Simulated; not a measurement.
Molecular dynamics: PbSeO3

input.yaml:

```yaml
crystal:
  lattice:
    - [4.556706, 0.0, 0.0]
    - [0.0, 5.394209, 0.0]
    - [-1.811789, 0.0, 6.22001]
  atoms:
    - { symbol: Pb, position: [0.6458, 0.25, 0.2806] }
    - { symbol: Pb, position: [0.3542, 0.75, 0.7194] }
    - { symbol: Se, position: [0.0857, 0.75, 0.1756] }
    - { symbol: Se, position: [0.9143, 0.25, 0.8244] }
    - { symbol: O, position: [0.7408, 0.75, 0.1409] }
    - { symbol: O, position: [0.2592, 0.25, 0.8591] }
    - { symbol: O, position: [0.1996, 0.527, 0.3269] }
    - { symbol: O, position: [0.8004, 0.027, 0.6731] }
    - { symbol: O, position: [0.8004, 0.473, 0.6731] }
    - { symbol: O, position: [0.1996, 0.973, 0.3269] }
kpoints:
  mp_grid: { grid: [3, 3, 3] }
magnetization:
  spin_polarized: false
scf:
  occupations: { method: fixed }
  max_iter: 50
hamiltonian:
  pseudopotentials: { kind: paw }
  xc: pbe
basis:
  ecutwfc: 420
md:
  timestep: 1.0
  n_steps: 8
  ensemble: nvt_langevin
  temperature: 600.0
  initial_velocities: maxwell_boltzmann
  seed: 976444
```

The command:

```bash
dft run input.yaml --threads 2 --pin off --max-ram 2560MiB --backend cpu --events-out ev --progress --plain --runs-dir out
```

Origin of the cell: a known structure type with other elements, at an estimated volume, so it need not be a known compound.

Output (shortened):

```
SCF iter   1: F=—  HF=-38146.557186 eV  Δρ=2.49e-3  dr2=5.98e-3  defer=111
SCF iter   2: F=—  HF=-38146.561322 eV  Δρ=1.33e-3  dr2=1.69e-3  defer=112
SCF iter   3: F=—  HF=-38146.562917 eV  Δρ=5.97e-4  dr2=4.91e-4  defer=98
SCF iter   4: F=—  HF=-38146.562851 eV  Δρ=1.51e-4  dr2=2.47e-5  defer=67
SCF iter   5: F=—  HF=-38146.562873 eV  Δρ=3.21e-5  dr2=2.07e-6  defer=45
SCF iter   6: F=—  HF=-38146.562874 eV  Δρ=1.29e-5  dr2=2.59e-7  defer=45
SCF iter   7: F=-38146.562874 eV  HF=-38146.562874 eV  Δρ=8.11e-6  dr2=8.53e-8
md step     0: t =     0.00 fs  T =   540.0 K  F+E_penalty+E_count = -38146.562874 eV  E_kin = 0.698004 eV  (7 SCF iters)
md step     1: t =     1.00 fs  T =   579.0 K  F+E_penalty+E_count = -38146.656130 eV  E_kin = 0.748469 eV  (7 SCF iters)
md step     2: t =     2.00 fs  T =   874.4 K  F+E_penalty+E_count = -38147.067901 eV  E_kin = 1.130245 eV  (7 SCF iters)
md step     3: t =     3.00 fs  T =  1295.7 K  F+E_penalty+E_count = -38147.711778 eV  E_kin = 1.674867 eV  (7 SCF iters)
md step     4: t =     4.00 fs  T =  1894.0 K  F+E_penalty+E_count = -38148.467090 eV  E_kin = 2.448145 eV  (8 SCF iters)
md step     5: t =     5.00 fs  T =  2431.1 K  F+E_penalty+E_count = -38149.215681 eV  E_kin = 3.142408 eV  (8 SCF iters)
md step     6: t =     6.00 fs  T =  2773.2 K  F+E_penalty+E_count = -38149.849636 eV  E_kin = 3.584611 eV  (8 SCF iters)
md step     7: t =     7.00 fs  T =  3199.2 K  F+E_penalty+E_count = -38150.320988 eV  E_kin = 4.135274 eV  (8 SCF iters)
md step     8: t =     8.00 fs  T =  3373.8 K  F+E_penalty+E_count = -38150.611331 eV  E_kin = 4.360914 eV  (8 SCF iters)
SCF 9 converged in 8 iterations: F = -38150.611331 eV  dr2 = 1.94e-8
SCF converged after 8 iterations
Free energy (F): -38150.611331 eV
Harris-Foulkes:  -38150.611331 eV  (|F-HF|=2.84e-9)
[… 21 lines left out …]
  atom   3  Se     0.154951    -0.430659    -1.261322
  atom   4  Se    -0.538668     1.189370     1.675480
  atom   5  O     -0.818934    -0.003910    -0.462195
  atom   6  O      1.124773    -0.125527     0.385135
  atom   7  O      0.286521    -0.494324     0.620297
  atom   8  O     -0.281384    -1.533468    -1.355375
  atom   9  O     -0.322943     0.564565    -0.510113
  atom  10  O      0.386545     0.908260     0.952183
  max |Σ_I F_I| component: 1.12e-5 eV/Å
--- MD trajectory: 8 steps, t = 0.0 → 8.0 fs ---
  final state: T = 3373.8 K   F+E_penalty+E_count = -38150.611331 eV   E_kin = 4.360914 eV
```

The run converged.

The input was spoiled on purpose: fixed occupations whatever the gap.

It ran for 69 s of wall time on 2 CPU thread(s) of a shared host, from the program's own first density.
